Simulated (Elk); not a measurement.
A metal with nuclear charge 80.42 (Hg–Tl)

The nuclei carry fractional charges, and the cell as many electrons: an alchemical model of alloying.

Elk 11.2.3 (with local patches), all-electron APW+lo, PBE, scalar-relativistic bands, R·Kmax = 7.5, lmax = 8, energies extrapolated to zero smearing, Fermi–Dirac smearing of 0.082 eV, spheres of 2.60 bohr, meshes bcc 14×14×14, fcc 13×13×13, hcp 13×13×7; all structures at 30.37 Å³/atom, hcp at c/a = 1.62. For eight real non-magnetic metals such differences agreed with a second LAPW code within 2 meV/atom on the same meshes, but the meshes themselves leave up to 10 meV/atom. N(EF) comes from the interpolated density of states. The volume was set, not relaxed.

Which structure is lowest at this volume?

bcc, 2 meV/atom below fcc, too close to call on these meshes:

```
structure  E − E(bcc, no spin) (meV/atom)  N(EF), interpolated DOS (states/eV/atom)
      bcc                             0.0                                      0.54
      fcc                             1.7                                      0.50
      hcp                            14.0                                      0.63
```

Time and hardware: 3 timed runs behind this took 17 to 39 s of wall time each, on one thread of Arm Neoverse V1. Launch command: `OMP_NUM_THREADS=1 elk`. The hosts were shared, so the times are rough.
